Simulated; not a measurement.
# Ca₂Bi: from a trial structure to a relaxed crystal

Computed with DFT PBE, scalar-relativistic, plane waves, PAW. Cutoff 420 eV, Γ-centred k mesh, Gaussian smearing, no spin polarisation in the final step.

The start puts Ca₂Bi on the sites of a reported ZrH2 cell (I4/mmm, No. 139), with Bi in place of Zr, Ca in place of H, at a guessed volume.

```
CELL_PARAMETERS angstrom
-2.61947 2.61947 3.31080
2.61947 -2.61947 3.31080
2.61947 2.61947 -3.31080
ATOMIC_POSITIONS crystal
Ca 0.75000 0.25000 0.50000
Ca 0.25000 0.75000 0.50000
Bi 0.00000 0.00000 0.00000
```

Cell and atoms relax at zero pressure; the relaxation can't lower the symmetry of the start. After a coarse first stage the cell is made exact in the group found at 0.06 Å.

The zero of energy is the elements' standard structures at the same level; no fitted shifts are applied.

Q: Which crystal results?

A: It ends in Fm-3m (No. 225). The result has the fluorite structure. Conventional cell: a = 7.570 Å. Ca is coordinated by 4 Bi at 3.28 Å and 6 Ca at 3.78 Å; Bi is coordinated by 8 Ca at 3.28 Å.

```cif
data_structure
_symmetry_space_group_name_H-M 'Fm-3m'
_symmetry_Int_Tables_number 225
_cell_length_a 7.5698
_cell_length_b 7.5698
_cell_length_c 7.5698
_cell_angle_alpha 90.000
_cell_angle_beta 90.000
_cell_angle_gamma 90.000
_cell_volume 433.77
loop_
_atom_site_label
_atom_site_type_symbol
_atom_site_symmetry_multiplicity
_atom_site_Wyckoff_symbol
_atom_site_fract_x
_atom_site_fract_y
_atom_site_fract_z
_atom_site_occupancy
Ca1 Ca 8 c 0.25000 0.75000 0.75000 1
Bi1 Bi 4 a 0.00000 0.00000 0.00000 1
```

Q: What are its volume, energy, density and gap?

A: The volume per atom is 36.15 Å³. The density is 4.43 g/cm³ and the energy over the elements is -0.65 eV/atom. The gap on the 10×10×10 mesh is 0 eV (a metal).

The final run used a 10×10×10 mesh on its 3-atom cell and 0.10 eV smearing. For metals, differences of a few meV/atom aren't resolved. Spin–orbit coupling is left out. A structure relaxed within its symmetry needn't be a true minimum.

Cost: 3 runs of about 0.79 core-minutes in all, on Intel Xeon Platinum 8375C (Ice Lake) (shared hosts).